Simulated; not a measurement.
An ordered 4-atom cell of CdHgS2 on the zincblende lattice (P-4m2) at its r2SCAN geometry, run at 3 levels of theory. No spin polarisation. The prototype was imposed, so other structures may be more stable.

The r2SCAN input:
```yaml
crystal:
  lattice:
    - [4.1808544803, 0.0, 0.0]
    - [0.0, 4.1808544803, 0.0]
    - [0.0, 0.0, 5.8842973342]
  atoms:
    - { symbol: Cd, position: [0.0, 0.0, 0.0] }
    - { symbol: S, position: [0.0, 0.5, 0.2465594816] }
    - { symbol: Hg, position: [0.5, 0.5, 0.5] }
    - { symbol: S, position: [0.5, 0.0, 0.7534405184] }
kpoints:
  mp_grid: { grid: [6, 6, 4] }
  band_path:
    path:
      - [0.0, 0.0, 0.0]
      - [0.0, 0.5, 0.0]
      - [0.5, 0.5, 0.0]
      - [0.0, 0.0, 0.5]
      - [0.0, 0.5, 0.5]
      - [0.5, 0.5, 0.5]
    npoints: 1
hamiltonian:
  xc: r2scan
scf:
  occupations: { method: fixed }
  n_extra_bands: 5
output:
  forces: true
  stress: true
  eigenvalues: true
  write_density: true
  write_potential: true
  elf: true
  volumetric_format: npy
```

Main results, then, where recorded, the levels near the gap in eV from the Fermi energy (columns number the bands from 0), one row a point of the path (Γ, X, M, Z, R, A):
```
Crystal: 4 atoms, lattice volume = 102.855 Å³
Symmetry: 8 space group operations
Space group: P-4m2 (ITA 115)
```
```
Basis set: ecut = 500 eV, 2621 PW (Γ)
k-points: 30 of 144 (time reversal used)
SCF 1 converged in 7 iterations: F = -23909.651511 eV  dr2 = 4.18e-8
Free energy (F): -23909.651511 eV
Fermi energy:    6.906755 eV
--- Forces (eV/Å), atoms counted from 1 ---
  atom   1  Cd      0.00000      0.00000      0.00000
  atom   2  S       0.00000      0.00000      0.00262
  atom   3  Hg      0.00000      0.00000      0.00000
  atom   4  S       0.00000      0.00000    -0.00262
--- Stress (GPa, compression-positive) ---
       -0.017458       0.000000       0.000000
        0.000000      -0.017458       0.000000
        0.000000       0.000000      -0.028236
  P = ⅓ Tr σ = -0.0211 GPa (-0.211 kbar)
```
```tsv
band_21	band_22	band_23	band_24	band_25	band_26	band_27	band_28
-2.089	-2.089	-0.022	0.000	0.000	0.620	3.838	4.104
-3.400	-2.213	-2.036	-1.003	-0.727	3.356	4.381	6.216
-3.904	-2.133	-2.046	-2.046	-1.960	3.425	3.831	3.831
-2.037	-1.322	-1.322	-0.905	-0.905	2.964	3.618	4.636
-4.573	-1.016	-0.911	-0.758	-0.694	2.098	3.186	7.201
-4.132	-2.452	-2.452	-2.314	-2.133	4.336	5.563	5.680
```

The r2SCAN gap is direct at Γ: 0.62 eV.

HSE06. Against the first input these blocks differ (the band path and keys that only write files left aside):
```yaml
kpoints:
  mp_grid: { grid: [4, 4, 4] }
hamiltonian:
  xc: hse06
```

```
Basis set: ecut = 420 eV, 1955 PW (Γ)
k-points: 18 of 64 (time reversal used)
SCF 1 stopped early in 4 iterations: F = -23873.577523 eV  dr2 = 4.23e-6
Exchange kernel: α = 0.2500, screened, ω = 0.2079 Å⁻¹, Wigner–Seitz truncation, v(0) = 1041.1151 eV·Å³, q-mesh 4×4×4
SCF 2 stopped early in 6 iterations: F = -23881.856420 eV  dr2 = 2.50e-6
hybrid outer 1: dexx = +1.949e-2 eV, tail = 5.63e-5 eV
SCF 3 converged in 6 iterations: F = -23881.856437 eV  dr2 = 5.20e-10
hybrid outer 2: dexx = +5.651e-7 eV, tail = 4.00e-8 eV, Δε = 2.85e-3 eV, ΔF = 1.76e-4 eV/Å
Free energy (F): -23881.856438 eV
Fermi energy:    6.560495 eV
--- Forces (eV/Å), atoms counted from 1 ---
  atom   1  Cd      0.00000      0.00000      0.00000
  atom   2  S       0.00000      0.00000      0.05581
  atom   3  Hg      0.00000      0.00000      0.00000
  atom   4  S       0.00000      0.00000    -0.05581
--- Stress (GPa, compression-positive) ---
        0.097077       0.000000       0.000000
        0.000000       0.097077       0.000000
        0.000000       0.000000      -0.004144
  P = ⅓ Tr σ = 0.0633 GPa (0.633 kbar)
```
```tsv
band_21	band_22	band_23	band_24	band_25	band_26	band_27	band_28
-2.191	-2.191	-0.012	0.000	0.000	1.204	4.412	4.841
-3.638	-2.313	-2.139	-1.071	-0.757	4.118	5.070	6.907
-4.180	-2.240	-2.143	-2.143	-2.042	4.191	4.403	4.403
-2.176	-1.394	-1.394	-0.952	-0.952	3.672	4.250	5.279
-4.812	-1.081	-0.958	-0.791	-0.723	2.774	3.805	7.868
-4.355	-2.548	-2.548	-2.431	-2.281	5.197	6.350	6.350
```

HSE06 gives a direct gap of 1.20 eV at Γ. The mean stress, +0.1 GPa, is small, and the program warns that its thresholds are loose for a hybrid's stress.

PBE0. Against the first input these blocks differ (the band path and keys that only write files left aside):
```yaml
kpoints:
  mp_grid: { grid: [4, 4, 4] }
hamiltonian:
  xc: pbe0
```

```
Basis set: ecut = 420 eV, 1955 PW (Γ)
k-points: 18 of 64 (time reversal used)
SCF 1 stopped early in 4 iterations: F = -23873.577606 eV  dr2 = 4.32e-6
SCF 2 stopped early in 6 iterations: F = -23878.675291 eV  dr2 = 5.74e-6
hybrid outer 1: dexx = +2.971e-2 eV, tail = 7.36e-5 eV
SCF 3 converged in 7 iterations: F = -23878.675378 eV  dr2 = 1.72e-10
hybrid outer 2: dexx = +1.353e-6 eV, tail = 5.60e-8 eV, Δε = 3.52e-3 eV, ΔF = 1.24e-4 eV/Å
Free energy (F): -23878.675379 eV
Fermi energy:    6.204659 eV
--- Forces (eV/Å), atoms counted from 1 ---
  atom   1  Cd      0.00000      0.00000      0.00000
  atom   2  S       0.00000      0.00000      0.05169
  atom   3  Hg      0.00000      0.00000      0.00000
  atom   4  S       0.00000      0.00000    -0.05169
--- Stress (GPa, compression-positive) ---
       -0.041750       0.000000       0.000000
        0.000000      -0.041750       0.000000
        0.000000       0.000000      -0.134946
  P = ⅓ Tr σ = -0.0728 GPa (-0.728 kbar)
```
```tsv
band_21	band_22	band_23	band_24	band_25	band_26	band_27	band_28
-2.231	-2.231	-0.003	-0.003	0.000	1.840	5.092	5.554
-3.700	-2.359	-2.186	-1.096	-0.776	4.841	5.785	7.611
-4.244	-2.281	-2.179	-2.179	-2.075	4.904	5.080	5.080
-2.221	-1.422	-1.422	-0.977	-0.977	4.385	4.948	5.971
-4.889	-1.105	-0.976	-0.804	-0.740	3.460	4.495	8.585
-4.423	-2.599	-2.599	-2.479	-2.328	5.940	7.050	7.050
```

PBE0 gives a direct gap of 1.84 eV at Γ. The mean stress, -0.1 GPa, is small, and the program warns that its thresholds are loose for a hybrid's stress.

The hybrids run on coarser meshes, which limits their stresses and small splittings of levels.

Totals of different functionals can't be compared.

Spin-orbit coupling is left out; in compounds of Pb, Bi, Tl or Hg it can lower a gap by up to about 1 eV, split its edges or invert the bands.

The meshes of the hybrids are coarse, so their gaps aren't converged to the digits shown.

Wall time of the runs with 4 atoms in the input: PBE band structure, 11 s; r2SCAN single point, 14 s; PBE relaxation, 31 s; r2SCAN relaxation, 39 s; HSE06 single point, 2 min; PBE0 single point, 2.1 min. They ran on 2 threads of Intel Xeon Platinum 8259CL (Skylake/Cascade Lake). Launch command: `dft run input.yaml --threads 2 --pin off --max-ram 2211MiB --backend cpu --events-out ev --progress --plain --runs-dir out`. Each time covers all that its run computed. The hosts were shared with other jobs. The program was a development build.
